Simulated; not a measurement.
## PbFCl-type ThNF

Level of theory: DFT, PBE, scalar-relativistic, no spin polarisation; plane waves to 420 eV with PAW datasets, 6×6×4 k-mesh, Gaussian smearing of 0.05 eV. The datasets are the program's generated set soft_2.

```cif
data_structure
_symmetry_space_group_name_H-M 'P4/nmm:1'
_symmetry_Int_Tables_number 129
_cell_length_a 4.0659
_cell_length_b 4.0659
_cell_length_c 6.0521
_cell_angle_alpha 90.000
_cell_angle_beta 90.000
_cell_angle_gamma 90.000
_cell_volume 100.05
loop_
_atom_site_label
_atom_site_type_symbol
_atom_site_symmetry_multiplicity
_atom_site_Wyckoff_symbol
_atom_site_fract_x
_atom_site_fract_y
_atom_site_fract_z
_atom_site_occupancy
Th1 Th 2 c 0.50000 0.00000 0.19124 1
N1 N 2 a 0.00000 0.00000 0.00000 1
F1 F 2 c 0.50000 0.00000 0.58901 1
```

The start was a prototype's sites filled with these elements, not a measured cell.

**Question.** Which orbitals make up the states within about 0.6 eV of each band edge?

**Answer.** Valence edge: N 2p 69 %, Th 5f 18 %. Conduction edge: Th 5f 49 %, Th 7s 24 %, Th 6d 16 %. Shares are among the projected shells; the gap is 2.51 eV.

Density of states (tetrahedra, averaged over 0.3 eV; states/eV per cell of 6 atoms; energy in eV from the Fermi level; projections on Löwdin-orthogonalised atomic orbitals, summed over sites):

```csv
E,total,N 2p,F 2p,Th 5f,Th 6d,Th 7s
-5.80,11.9,0.2,10.3,0.2,0.7,0.2
-5.50,6.1,0.1,5.6,0.1,0.2,0.1
-5.20,6.3,0.1,6.0,0.1,0.1,0.0
-4.90,0.0,0.0,0.0,0.0,0.0,0.0
-4.60,0.0,0.0,0.0,0.0,0.0,0.0
-4.30,0.0,0.0,0.0,0.0,0.0,0.0
-4.00,0.4,0.2,0.1,0.0,0.1,0.0
-3.70,2.8,1.6,0.2,0.1,0.7,0.1
-3.40,5.4,3.0,0.3,0.3,1.2,0.2
-3.10,8.9,5.1,0.5,0.5,2.3,0.1
-2.80,6.9,4.1,0.4,0.4,1.5,0.1
-2.50,5.4,3.3,0.2,0.5,1.0,0.1
-2.20,2.0,1.3,0.1,0.3,0.3,0.0
-1.90,3.0,2.0,0.1,0.5,0.2,0.1
-1.60,3.9,2.7,0.1,0.7,0.2,0.1
-1.30,1.2,0.9,0.0,0.2,0.1,0.0
-1.00,0.0,0.0,0.0,0.0,0.0,0.0
-0.70,0.0,0.0,0.0,0.0,0.0,0.0
-0.40,0.0,0.0,0.0,0.0,0.0,0.0
-0.10,0.0,0.0,0.0,0.0,0.0,0.0
0.20,0.0,0.0,0.0,0.0,0.0,0.0
0.50,0.0,0.0,0.0,0.0,0.0,0.0
0.80,0.0,0.0,0.0,0.0,0.0,0.0
1.10,0.0,0.0,0.0,0.0,0.0,0.0
1.40,0.1,0.0,0.0,0.0,0.0,0.1
1.70,0.8,0.0,0.0,0.4,0.1,0.2
2.00,1.9,0.0,0.0,1.1,0.4,0.3
2.30,12.6,0.2,0.2,8.1,3.1,0.6
2.60,11.9,0.1,0.1,9.5,1.7,0.2
```

Formal charges Th⁴⁺, N³⁻, F⁻ balance and leave closed shells on every ion, so a band insulator is expected, and the gap is 2.51 eV.

The conduction edge mixes several shells, so no single label fits the gap.

Semilocal functionals underestimate band gaps, commonly by a third or more. No spin–orbit coupling, a notable omission for heavy elements.

Time and hardware: the PBE single point behind this (6 atoms in its input) needed 20 s (wall time) on 4 threads (processor not recorded). The program was a development build.
